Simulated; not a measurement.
**Ni (Ni (110), 1 layers): a single-point run**

The task is a single-point run on Ni (Ni (110), 1 layers).

Computed with an electronic-structure code (DFT, PBE, PAW with the program's default frozen-core files, scalar-relativistic, unless a step's input says otherwise).

### Step 1. The system as given

Symmetry: Pmmm, No. 47, orthorhombic system. The conventional cell has a = 2.488 Å, b = 3.519 Å, c = 16.000 Å, α = 90.00°, β = 90.00°, γ = 90.00°. Ni (site symmetry mmm) has 2 Ni at 2.49 Å as nearest neighbours.

As a file:

```cif
data_structure
_symmetry_space_group_name_H-M 'Pmmm'
_symmetry_Int_Tables_number 47
_cell_length_a 2.4880
_cell_length_b 3.5186
_cell_length_c 16.0000
_cell_angle_alpha 90.000
_cell_angle_beta 90.000
_cell_angle_gamma 90.000
_cell_volume 140.07
loop_
_atom_site_label
_atom_site_type_symbol
_atom_site_symmetry_multiplicity
_atom_site_Wyckoff_symbol
_atom_site_fract_x
_atom_site_fract_y
_atom_site_fract_z
_atom_site_occupancy
Ni1 Ni 1 c 0.00000 0.00000 0.50000 1
```

### Step 2. Running it

The input, input.yaml:

```yaml
crystal:
  lattice:
    - [2.4880369258, 0.0, 0.0]
    - [0.0, 3.5186155641, 0.0]
    - [0.0, 0.0, 16.0]
  atoms:
    - { symbol: Ni, position: [0.0, 0.0, 0.5], spin: 1.0 }
magnetization:
  spin_polarized: true
kpoints:
  mp_grid: { grid: [15, 10, 1] }
scf:
  occupations: { method: fermi_dirac, width: 0.05 }
  mixing: { algorithm: broyden, beta: 0.95, ndim: 1, preconditioner: none }
  max_iter: 50
hamiltonian:
  xc: pbe
  pseudopotentials: { kind: paw }
output:
  forces: true
  stress: true
  eigenvalues: true
efield:
  axis: 3
  amplitude: 0.2
  dipole_correction: true
```

Launch:

```console
$ dft run input.yaml --threads 2 --pin off --max-ram 6144MiB --backend cpu --events-out ev --progress --plain --runs-dir out
```

What happens when this is run?

This run ends as converged. That alone doesn't make the input a sound one.

The suspect setting: scf.mixing.algorithm is broyden; scf.mixing.beta is 0.95; scf.mixing.ndim is 1; scf.mixing.preconditioner is none. The risk: mixing too aggressive. The cell is 16 Å long, and long cells are the most prone to it: the response to a density error grows as the square of its wavelength in a metal. Here it converged all the same; such a setting changes the road, not the converged state. Several mixing settings were changed at once, so this run can't tell how much each is to blame.

Run again and compare: delete scf.mixing.algorithm, scf.mixing.beta, scf.mixing.ndim and scf.mixing.preconditioner (the default then holds).

Cost: of two timed runs behind this, the shorter needed 13 s of wall time and the longer 81 s, on 2 threads of Intel Xeon Platinum 8488C (Sapphire Rapids). The hosts were shared, and the program was a development build.
